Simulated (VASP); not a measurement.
Wanted: the native input for a VASP 6.6.1 run.

```
Task                   : relaxation of the atoms
Functional             : PBE
Dispersion             : D3(BJ)
Potentials or basis    : VASP PAW PBE potentials, release 64 (Fe, Al)
Cutoff                 : 520 eV
k mesh                 : 14 × 10 × 1
Occupations            : methfessel-paxton, width 0.1 eV
Spin                   : no spin polarisation
Dipole correction      : yes
Further INCAR settings : ALGO = Normal; EDIFF = 1e-06; IBRION = 2; EDIFFG = -0.01; NSW = 90
```

The structure of AlFe lies in POSCAR:

```
AlFe
1.0
    2.8383100000      0.0000000000      0.0000000000
    0.0000000000      4.0139764800      0.0000000000
    0.0000000000      0.0000000000     24.0349249600
Fe Al
6 6
Direct
    0.0000000000      0.0000000000      0.2912428500
    0.0000000000      0.5000000000      0.3747465400
    0.0000000000      0.0000000000      0.4582502300
    0.0000000000      0.5000000000      0.5417497700
    0.0000000000      0.0000000000      0.6252534600
    0.0000000000      0.5000000000      0.7087571500
    0.5000000000      0.5000000000      0.2912428500
    0.5000000000      0.0000000000      0.3747465400
    0.5000000000      0.5000000000      0.4582502300
    0.5000000000      0.0000000000      0.5417497700
    0.5000000000      0.5000000000      0.6252534600
    0.5000000000      0.0000000000      0.7087571500
```

The cell was built by a generator and needn't be a form met in nature.

One way to write it, as run:

INCAR

```
SYSTEM = AlFe
ALGO = Normal
DIPOL = 0.5 0.5 0.500
EDIFF = 1E-6
EDIFFG = -0.01
ENCUT = 520
GGA = PE
IBRION = 2
IDIPOL = 3
ISIF = 2
ISMEAR = 1
IVDW = 12
KPAR = 4
LASPH = .True.
LCHARG = .False.
LDIPOL = .True.
LREAL = .False.
LWAVE = .False.
NELM = 120
NSW = 90
PREC = Accurate
SIGMA = 0.1
```

KPOINTS

```
k-points
0
Gamma
  14 10 1
  0 0 0
```

Potentials or basis: VASP PAW PBE potentials, release 64 (Fe, Al).

The run is started by

```bash
$ cat potpaw_PBE.64/Fe/POTCAR potpaw_PBE.64/Al/POTCAR > POTCAR
$ mpirun -np 4 vasp_std > vasp.out
```

It gave:

```yaml
Energy_gained_by_relaxing: 1.4 meV/atom
Ionic_steps: 12
Largest_force_after_relaxing: 0.007 eV/Å
Band_gap_on_the_k_mesh: none (metal or under the smearing width)
Dispersion_energy_per_atom: -0.337 eV
```

Wall time 14 min on 4 MPI ranks on Intel(R) Xeon(R) 6975P-C (Granite Rapids), with other jobs on the host, peak memory 0.67 GiB a rank.
